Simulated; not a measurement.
Input

```yaml
crystal:
  lattice:
    - [4.7419330471, 0.0, 0.0]
    - [0.0, 4.7419330471, 0.0]
    - [0.0, 0.0, 4.7419330471]
  atoms:
    - { symbol: Rb, position: [0.0, 0.0, 0.0] }
hamiltonian:
  xc: r2scan
  pseudopotentials:
    kind: paw
    paw:
      Rb: "pseudopotentials/Rb.paw"
basis:
  ecutwfc: 500
  fft_grid_basis: typed
kpoints:
  mp_grid: { grid: [8, 8, 8], shift: [0, 0, 0] }
magnetization:
  spin_polarized: false
scf:
  occupations: { method: fermi_dirac, width: 0.1 }
  lower_state_search: "off"
output:
  stress: true
  write_density: true
  write_potential: true
  elf: true
  volumetric_format: npy
```

Output

```
Engine: dft, x86_64-unknown-linux-gnu
Pseudopotentials: kind: paw
Pseudopotential: Rb, paw, valence charge 9, recommended cutoff 500 eV (meta_gga) 
Functional definition: r2SCAN
  parameter k0 = 0.174
  parameter k1 = 0.065
  parameter a1 = 4.9479
  exchange = r2scan_x(k0 = k0, k1 = k1, a1 = a1)
  correlation = r2scan_c
Crystal: 1 atoms, lattice volume = 106.627 Å³
Basis set: ecut = 500 eV, 2721 PW (Γ), exchange–correlation on 144×144×144 points (64 copies of the dense FFT grid, shifted against one another)
Bands: 9, of which v1, the nominal top of the filled ones, is band 5 counted from 1 (4 counted from 0)
Symmetry: 48 space group operations
Space group: Pm-3m (ITA 221), of the structure as read, at distance tolerance 4.7e-5 Å
k-points: 35 of 512
Non-local potential: Rb, projectors of the file, l = 0: 3, l = 1: 2, l = 2: 2
PAW form: soft (Blöchl's): semilocal exchange-correlation on the pseudo side does not see the compensation charge
PAW frozen core: Rb, regenerated for the run's functional (the file was generated under x = pbe(κ = 0.804, μ = 0.2195149727645171), c = pbe(β = 0.06672455060314922))
PAW one-centre angular grid: Rb, 302 points (default); XC on 160 Gauss nodes
Initial density: superposition of atomic densities (neutral atoms: chi_scale 0, normalization atom), corrected by the library's trained network
Initial wavefunctions: pseudopotential atomic-orbital guess
Functional: x = r2scan, c = r2scan; τ floored in thin density (d = 2e-4 eV/Å³)
SCF iter   1: F=-3277.907045 eV  HF=-3277.901772 eV  |F-HF|=5.27e-3  |Δ(HF+E_count)|=         —  Δρ=2.31e-3  dr2=3.24e-3  dr2_τ=5.88e-4  ethr=1.77e-3  ⟨swp⟩=7.5  Hψ=2681  notcnv=0
SCF iter   2: F=-3277.908245 eV  HF=-3277.906256 eV  |F-HF|=1.99e-3  |Δ(HF+E_count)|=   4.48e-3  Δρ=1.48e-3  dr2=1.74e-3  dr2_τ=7.63e-5  ethr=3.60e-5  ⟨swp⟩=2.5  Hψ=893  notcnv=0
SCF iter   3: F=-3277.908558 eV  HF=-3277.908519 eV  |F-HF|=3.99e-5  |Δ(HF+E_count)|=   2.26e-3  Δρ=2.75e-4  dr2=1.20e-4  dr2_τ=1.75e-5  ethr=1.93e-5  ⟨swp⟩=2.0  Hψ=595  notcnv=0
SCF iter   4: F=-3277.908580 eV  HF=-3277.908602 eV  |F-HF|=2.20e-5  |Δ(HF+E_count)|=   8.38e-5  Δρ=1.83e-4  dr2=1.64e-5  dr2_τ=8.42e-6  ethr=1.33e-6  ⟨swp⟩=2.0  Hψ=509  notcnv=0
SCF iter   5: F=-3277.908586 eV  HF=-3277.908587 eV  |F-HF|=2.05e-7  |Δ(HF+E_count)|=   1.57e-5  Δρ=3.79e-5  dr2=4.93e-7  dr2_τ=4.73e-7  ethr=1.82e-7  ⟨swp⟩=2.1  Hψ=457  notcnv=0
SCF iter   6: F=-3277.908587 eV  HF=-3277.908587 eV  |F-HF|=1.85e-8  |Δ(HF+E_count)|=   5.84e-8  Δρ=3.04e-6  dr2=6.53e-9  dr2_τ=1.84e-9  ethr=1.11e-9  ⟨swp⟩=11.5  Hψ=2562  notcnv=0
SCF 1 converged in 6 iterations: F = -3277.908587 eV  dr2 = 6.53e-9
SCF converged after 6 iterations
Free energy (F): -3277.908587 eV
Harris-Foulkes:  -3277.908587 eV  (|F-HF|=1.85e-8)
Internal energy: -3277.881780 eV  (E = F + TS)
E sigma→0 (E₀):  -3277.895183 eV
Entropy (-TS):   -0.026807 eV (-26.807 meV/atom)
Fermi energy:    1.432877 eV
--- Per-component energies (eV) ---
  E_band       = -132.044663
  E_kinetic    = 191.017791
  E_local      = -751.409500  (includes V_loc(G=0)·N_el)
  E_nonlocal   = 172.431720
  E_hartree    = 216.814589
  E_xc         = -122.838339
  E_vxc        = -148.519495  (∫ρ·V_xc dr)
  E_paw        = -2634.806678  (= ΣΔE_a)
  E_vpaw       = -37.504405  (= ΣTr[D̂ρ^β])
  E_aug_tail   = -0.000000  (compensation charges beyond the density's cutoff)
  E_vtau       = 8.308902  (kinetic-family band-sum trace: ∫τ·v_τ [+ j·A + Jᵃ·Aᵃ] dr)
  E_ewald      = -348.944436
  E_core_change = -0.146927  (= ΣΔE_core)
  E_smearing   = -0.026807  (= −TS)
  E_closure    = -0.000000  (closes the sum)
  Σ components = -3277.908587   (vs F -3277.908587, Δ=0.00e0)
--- Stress (GPa, compression-positive) ---
       -0.144640      -0.000000       0.000000
       -0.000000      -0.144640       0.000000
        0.000000       0.000000      -0.144640
  P = ⅓ Tr σ = -0.1446 GPa (-1.446 kbar)
--- Band table (eV; the first three rows and the last of 35) ---
  k-point 0: bands = ["-28.9646", "-12.4381", "-12.4381", "-12.4381", "-0.4786", "4.0198", "4.0198", "7.2871", "7.2871"]
  k-point 1: bands = ["-28.9641", "-12.4514", "-12.4370", "-12.4370", "-0.3425", "3.8909", "4.0914", "6.7661", "6.7661"]
  k-point 2: bands = ["-28.9630", "-12.4833", "-12.4342", "-12.4342", "0.0539", "3.3337", "4.2858", "6.2528", "6.2528"]
  k-point 34: bands = ["-28.9555", "-12.5049", "-12.5049", "-12.5049", "3.3947", "3.3947", "3.3947", "5.1368", "5.6238"]
```

Launched by

```sh
dft run input.yaml --threads 1 --pin off --max-ram 3584MiB --backend cpu --events-out ev --progress --plain --runs-dir out
```

On 1 thread of Intel(R) Xeon(R) Platinum 8259CL CPU @ 2.50GHz (Skylake/Cascade Lake) (shared host) this took about 12 s of wall time and 12 s of CPU time.
